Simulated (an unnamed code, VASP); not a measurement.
**CuO in VASP and in the unnamed code**

The input INCAR:

```
PREC = Accurate
ENCUT = 520
EDIFF = 1E-7
ISMEAR = -1
SIGMA = 0.05
LREAL = F
LASPH = T
NELM = 100
ALGO = Normal
ISIF = 2
LWAVE = F
LCHARG = F
GGA = PS
NBANDS = 25
```

The input KPOINTS:

```
Automatic mesh
0
Gamma
  9 9 5
```

File POSCAR:

```
CuO
1.0
    3.3525118693      0.0000000000      0.0000000000
   -1.6762559295      2.9033604405      0.0000000000
    0.0000000000      0.0000000000      5.4906403963
Cu O
2 2
Direct
    0.6666666667      0.3333333333      0.0000000000
    0.3333333333      0.6666666667      0.5000000000
    0.6666666667      0.3333333333      0.6252000000
    0.3333333333      0.6666666667      0.1252000000
```

input.yaml

```yaml
crystal:
  lattice:
    - [3.3525118693, 0.0, 0.0]
    - [-1.6762559295, 2.9033604405, 0.0]
    - [0.0, 0.0, 5.4906403963]
  atoms:
    - { symbol: Cu, position: [0.6666666667, 0.3333333333, 0.0] }
    - { symbol: Cu, position: [0.3333333333, 0.6666666667, 0.5] }
    - { symbol: O, position: [0.6666666667, 0.3333333333, 0.6252] }
    - { symbol: O, position: [0.3333333333, 0.6666666667, 0.1252] }
hamiltonian:
  xc: pbesol
  pseudopotentials: { kind: paw }
kpoints:
  mp_grid: { grid: [9, 9, 5] }
scf:
  occupations: { method: fermi_dirac, width: 0.05 }
output:
  forces: true
  stress: true
  eigenvalues: true
```

Measurements of this composition are mostly on another form, of space group No. 15.

Alike in both runs: task single point; functional PBEsol; k mesh 9 × 9 × 5; occupations fermi-dirac, width 0.05 eV; no spin polarisation.

```csv
,VASP,unnamed code
version,VASP 6.6.1,unnamed code
potentials or method,"VASP PAW PBE potentials, release 64 (Cu, O)",unnamed-code PAW
plane-wave cutoff (eV),520,420
valence electrons in the cell,34,50
```

```csv
,VASP,unnamed code,unnamed code less VASP
gap on the k mesh at the Fermi level (eV),none,none,-
pressure (GPa),-18.7,-19.1,-0.37
largest component of the traceless stress (GPa),0.61,0.64,+0.022
rms of the force components (eV/Å),0.028,0.029,+0.0007
```

Atom by atom the forces differ by 0.001 eV/Å (rms over components). A gap of «none» marks a metal or a gap that the smearing closes. The two sets of potentials don't hold the same shells in valence.

Caveats: the run has no spin polarisation; semilocal functionals often make such compounds metallic where correlation or magnetic order opens a gap, which also shifts bond lengths; so large a pressure means that the cell lies far from this level's equilibrium, or that cutoff or potentials fall short (VASP); the potentials were made for another functional, which shifts forces and pressure (VASP); the pressure holds a Pulay correction of +0.6 GPa for the finite cutoff (unnamed code); the PAW data sets come from PBE, with cores solved anew for the run's functional, which leaves a small shift of forces and pressure (unnamed code).

Run times:

|  | VASP | unnamed code |
| --- | --- | --- |
| wall time | not given | 2.4 s |
| run on | 1 core | 2 threads |
| processor | Intel Xeon 6975P-C (Granite Rapids) | Arm Neoverse V2 |
| launch command | `mpirun -np 1 vasp_std > vasp.out` | `dft run input.yaml --threads 2 --pin off --max-ram 5632MiB --backend cpu --events-out ev --progress --plain --runs-dir out` |

Each time is that of a single run on a host shared with other jobs, which can slow it. A run may also have computed things that aren't shown. The unnamed code was a development build.
